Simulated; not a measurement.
**SrO₂: relaxation step by step**

The guess for SrO₂ was made by a generator: random cell by space group and Wyckoff sites (P-3m1, No. 164). The dimensions are guesses.

```xyz
3
Lattice="4.0859 0.0000 0.0000 -2.0429 3.5385 0.0000 0.0000 0.0000 4.8509" Properties=species:S:1:pos:R:3 pbc="T T T"
Sr    0.0000    0.0000    2.4254
O     0.0000    2.3590    4.0666
O     2.0429    1.1795    0.7842
```

All numbers below come from an electronic-structure code, DFT PBE, scalar-relativistic, plane waves, PAW. Cutoff 420 eV, Gaussian smearing, Γ-centred meshes. Cell and atoms relax first on a coarse mesh and then on a finer one. In between, the cell is made exact in the group found at 0.06 Å. In metals the finer mesh still leaves noise of several meV/atom or more. The steps can't lower the symmetry of their start. Collinear spin is switched on along the way, since trial moments persisted in a coarse test.

Steps on the 6×6×4 mesh (3 atoms, 15 steps). The free energy counts from the last step; some steps are skipped; the plane-wave basis is renewed at times, which shifts energy and pressure.

| step | ΔF (meV/atom) | V (Å³/atom) | P (GPa) | largest force component (eV/Å) |
| --- | --- | --- | --- | --- |
| 1 | 604.4 | 23.38 | -10.64 | 1.002 |
| 3 | 196.6 | 19.48 | -4.76 | 0.508 |
| 4 | 136.2 | 18.10 | -0.47 | 0.062 |
| 6 | 93.2 | 16.26 | 0.04 | 0.197 |
| 7 | 80.6 | 15.38 | 0.94 | 0.344 |
| 9 | 11.6 | 14.74 | 0.32 | 0.371 |
| 10 | -2.4 | 14.22 | 1.41 | 0.048 |
| 12 | -3.5 | 14.55 | -0.09 | 0.003 |
| 13 | 0.3 | 14.55 | -0.62 | 0.003 |
| 15 | 0.0 | 14.40 | 0.19 | 0.005 |

The relaxed structure, after a last relaxation on the converged mesh:

```
CELL_PARAMETERS angstrom
3.83736 0.00000 0.00000
-1.91868 3.32325 0.00000
0.00000 0.00000 3.39625
ATOMIC_POSITIONS crystal
Sr 0.00000 0.00000 0.50000
O 0.33333 0.66667 0.91971
O 0.66667 0.33333 0.08029
```

The symmetry stays P-3m1 (No. 164). The volume per atom shrinks by 38.2 %, from 23.4 to 14.4 Å³. The shortest distance goes from 2.83 Å (O–O) to 2.28 Å (O–O). The ratio c/a of the conventional cell changes by a factor of 0.75. The energy falls by about 0.61 eV/atom (the start's value is from the coarse mesh). Around Sr lie 6 O at 2.63 Å and 6 O at 2.97 Å; O has 3 O at 2.28 Å, 3 Sr at 2.63 Å and 3 Sr at 2.97 Å.

For SrO₂, the volume per atom is 14.44 Å³. The density is 4.59 g/cm³. The formation energy is −1.26 eV/atom and the gap on the 12×12×14 mesh of the 3-atom cell is 0 eV (a metal). The net moment per atom is 0.67 μB. The moment by site is O 1.0 (×2) μB.

Energies over the elements count from the elements' standard structures at the same level (O₂ as a molecule), with no fitted energy shifts.

The last run used collinear spin and Gaussian smearing of 0.10 eV. Another magnetic order may lie lower. A structure relaxed within its symmetry needn't be a true minimum. In all, the 4 runs took 2.8 min on 1 thread of Intel(R) Xeon(R) Platinum 8488C (Sapphire Rapids) (shared host). Site moments count only spheres around the atoms; the net moment includes the space between them.
